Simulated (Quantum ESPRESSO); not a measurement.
PtS:

```
Pt S
1.0
     4.09073    0.00000    0.00000
    -2.04537    3.54268    0.00000
     0.00000    0.00000    6.69968
Pt S
2 2
Cartesian
  2.0454 1.1809 0.0000
  0.0000 2.3618 3.3498
  2.0454 1.1809 4.1886
  0.0000 2.3618 0.8388
```

The cell comes from a database or a generator and needn't be the stable form of this composition.

Base run:

| Quantity | Value |
| --- | --- |
| Program | Quantum ESPRESSO 7.5 |
| Functional | RPBE |
| Potentials or basis | PseudoDojo 0.4.1 SR LDA stringent |
| Cutoff | 1034 eV |
| Density cutoff | 4136 eV |
| k mesh | 5 × 5 × 3 |
| Occupations | gaussian, width 0.05 eV |
| Spin | collinear spin, ferromagnetic start |
| Starting moments | [2.0, 2.0, 0.0, 0.0] μB |
| Hubbard terms | Pt d U = 4 eV |

Its results: band gap on the k mesh none (metal or under the smearing width); pressure -11.6 GPa; net moment 0.00 μB per cell; largest force 0.238 eV/Å.

After a change of settings the same cell gave: band gap on the k mesh none (metal or under the smearing width); pressure -13.7 GPa; net moment 0.01 μB per cell; largest force 0.232 eV/Å. Which change was it?
A. functional from RPBE to PBE
B. functional from RPBE to PBEsol
C. functional from RPBE to LDA
D. functional from RPBE to revPBE

A.

PBE binds more tightly than RPBE, so the same cell stands under less pressure.

Caveats: the potentials were made for another functional, which shifts forces and pressure.

Timing: 6 timed runs behind this (inputs of 4 atoms) took 51 to 69 s of wall time each (median 60 s), on 2 MPI ranks of Arm Neoverse V2. For example: LDA+U single point, 51 s; PBEsol+U single point, 60 s; PBE+U single point, 60 s; RPBE+U single point, 65 s; revPBE+U single point, 69 s. Launch command: `OMP_NUM_THREADS=1 mpirun -n 2 pw.x -nk 2 -in pw.in > pw.out`. This isn't a like-for-like benchmark. The hosts were shared with other jobs.
